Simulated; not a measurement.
# NiSb: input and output

The input, for the program (plane waves, PAW):

```yaml
crystal:
  lattice:
    - [0.0, 2.68027362, 2.68027362]
    - [2.68027362, 0.0, 2.68027362]
    - [2.68027362, 2.68027362, 0.0]
  atoms:
    - { symbol: Ni, position: [0.0, 0.0, 0.0], spin: 3.0 }
    - { symbol: Sb, position: [0.5, 0.5, 0.5] }
kpoints:
  mp_grid: { grid: [8, 8, 8], shift: [0, 0, 0] }
  band_path:
    path:
      - [0.0, 0.0, 0.0]
      - [0.5, 0.0, 0.5]
      - [0.625, 0.25, 0.625]
      - [0.375, 0.375, 0.75]
      - [0.0, 0.0, 0.0]
      - [0.5, 0.5, 0.5]
      - [0.5, 0.25, 0.75]
      - [0.5, 0.0, 0.5]
    npoints: 8
magnetization:
  spin_polarized: true
scf:
  occupations: { method: fermi_dirac, width: 0.0329 }
  lower_state_search: "off"
  max_iter: 200
hamiltonian:
  pseudopotentials: { kind: paw }
  xc: pbe
basis:
  ecutwfc: 420
  fft_grid_basis: typed
output:
  forces: true
  stress: true
  eigenvalues: true
  bader: true
  populations: true
  elf: true
  write_potential: true
  volumetric_format: npy
  dos:
    e_range: [-12, 8]
    de: 0.05
    projected: { site_lists: { Ni: [Ni], Sb: [Sb] } }
checkpoint:
  read: saved_state
```

The run starts from an earlier solution of this cell. The state carries no moments; the state need not be the lowest.

Output (shortened):

```
SCF iter   1: F=—  Δρ=1.43e-2  dr2=2.42e-3  dr2_m=6.11e-2  M=-0.000 μB ∫|m|=0.020 μB
SCF iter   2: F=—  Δρ=1.01e-2  dr2=4.25e-3  dr2_m=3.01e-2  M=0.000 μB ∫|m|=0.014 μB
SCF iter   3: F=—  Δρ=7.39e-3  dr2=5.34e-3  dr2_m=1.49e-2  M=0.000 μB ∫|m|=0.010 μB
SCF iter   4: F=—  Δρ=4.69e-3  dr2=7.99e-4  dr2_m=7.30e-3  M=0.000 μB ∫|m|=0.008 μB
SCF iter   5: F=—  Δρ=3.28e-3  dr2=3.63e-4  dr2_m=3.60e-3  M=0.000 μB ∫|m|=0.006 μB
SCF iter   6: F=—  Δρ=2.30e-3  dr2=1.64e-4  dr2_m=1.78e-3  M=0.000 μB ∫|m|=0.004 μB
SCF iter   7: F=—  Δρ=1.66e-3  dr2=1.82e-4  dr2_m=8.77e-4  M=0.000 μB ∫|m|=0.003 μB
SCF iter   8: F=—  Δρ=1.11e-3  dr2=3.84e-6  dr2_m=4.33e-4  M=0.000 μB ∫|m|=0.003 μB
SCF iter   9: F=—  Δρ=7.84e-4  dr2=1.86e-6  dr2_m=2.14e-4  M=0.000 μB ∫|m|=0.002 μB
SCF iter  10: F=—  Δρ=5.60e-4  dr2=6.19e-6  dr2_m=1.06e-4  M=0.000 μB ∫|m|=0.002 μB
SCF iter  11: F=—  Δρ=1.21e-3  dr2=1.61e-3  dr2_m=2.19e-6  M=0.000 μB ∫|m|=0.001 μB  recentre
SCF iter  12: F=—  Δρ=2.66e-5  dr2=2.80e-8  dr2_m=1.76e-7  M=0.000 μB ∫|m|=0.000 μB
SCF iter  13: F=—  Δρ=1.71e-5  dr2=1.81e-8  dr2_m=6.35e-8  M=0.000 μB ∫|m|=0.000 μB
SCF iter  14: F=-12324.1696 eV  Δρ=6.88e-6  dr2=3.66e-9  dr2_m=9.44e-9  M=0.000 μB ∫|m|=0.000 μB
SCF iter  15: F=-12324.1696 eV  Δρ=1.90e-6  dr2=1.75e-9  dr2_m=7.85e-10  M=0.000 μB ∫|m|=0.000 μB
SCF iter  16: F=-12324.1696 eV  Δρ=6.70e-7  dr2=7.50e-11  dr2_m=1.23e-10  M=0.000 μB ∫|m|=0.000 μB
SCF iter  17: F=-12324.1696 eV  Δρ=1.08e-7  dr2=2.15e-12  dr2_m=3.44e-12  M=0.000 μB ∫|m|=0.000 μB
Magnetization: 0.0000 μB (16.5000 up, 16.5000 down)
Absolute magnetization: 0.0000 μB (∫|ρ↑−ρ↓|, with the PAW one-centre terms)
Spin contamination: 0.0000 ħ² per cell (⟨S²⟩ above its minimum at these occupations)
Per-site moments (μB) at R_I (Å): [(-2.405e-7, 1.1056), (-9.356e-8, 1.1056)]
Free energy (F): -12324.1696 eV
Harris-Foulkes:  -12324.1696 eV  (|F-HF|=3.09e-11)
Internal energy: -12324.1685 eV  (E = F + TS)
E sigma→0 (E₀):  -12324.1691 eV
Entropy (-TS):   -0.0012 eV (-0.581 meV/atom)
Fermi energy:    12.8270 eV
--- Stress (GPa, compression-positive) ---
       -4.9368       0.0000       0.0000
        0.0000      -4.9368       0.0000
        0.0000       0.0000      -4.9368
  P = ⅓ Tr σ = -4.9368 GPa (-49.368 kbar)
--- Löwdin populations: 2 sites ---
  site symbol       q [e]    m [muB]
     0     Ni     17.6636     0.0000
     1     Sb     15.1549     0.0000
  spilling = 0.0055 (of n_electrons = 33.0000)
```

Origin: a known structure type with other elements, at an estimated volume, so it need not be a known compound.

Run time: the run behind this (2 atoms in its input) took 9.1 s on one thread (processor not recorded). The program was a development build.
